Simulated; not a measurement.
The numbers come from plane-wave PAW DFT: PBE, no spin polarisation, 420 eV, 7×7×4 Γ-centred k points, fermi-dirac occupations (width 0.0118 eV). Nothing was relaxed.

Computed maps in the lattice plane spanned by a (left to right, 3.52 Å, 11 points from zero) and b (bottom to top, 3.52 Å, 11 points from zero), 90° apart, at height 0.000 along c. The fields are smooth PAW ones with compensation charges, not the true ones near nuclei.

Valence density. Digits on a logarithmic scale: 0 up to 0.03 e/Å³, each further digit a factor of 1.6, 9 from 1.3 e/Å³ up:
```
99865555689
98766666678
66667777666
55679999765
45679999765
45679999765
55679999765
66667777666
98766666678
99865555689
99965445699
```

ELF. Ten even steps from '0' (0.01) to '9' (0.67):
```
00455335540
34677557764
55775555775
45754114575
23551001553
23551001553
45754114575
55775555775
34677557764
00455335540
90354224530
```

Problem. The cell is ZrGeS. Which atoms lie within 0.2 Å of this plane, and where (fractions of a and b)?

Solution. Ge at (0.00, 0.00), Ge at (0.50, 0.50). The whole cell:
```
Ge Zr S
1.0
     3.52157    0.00000    0.00000
     0.00000    3.52157    0.00000
     0.00000    0.00000    7.74550
Ge Zr S
2 2 2
Direct
  0.00000 0.00000 0.00000
  0.50000 0.50000 0.00000
  0.00000 0.50000 0.27500
  0.50000 0.00000 0.72500
  0.00000 0.50000 0.61700
  0.50000 0.00000 0.38300
```

Origin: a known structure type with other elements, at an estimated volume, so it need not be a known compound. Caveats: atoms or cell far from equilibrium.

Time and hardware: the run behind this (6 atoms in its input) took 41 s (wall time) on one thread (processor not recorded). The program was a development build.
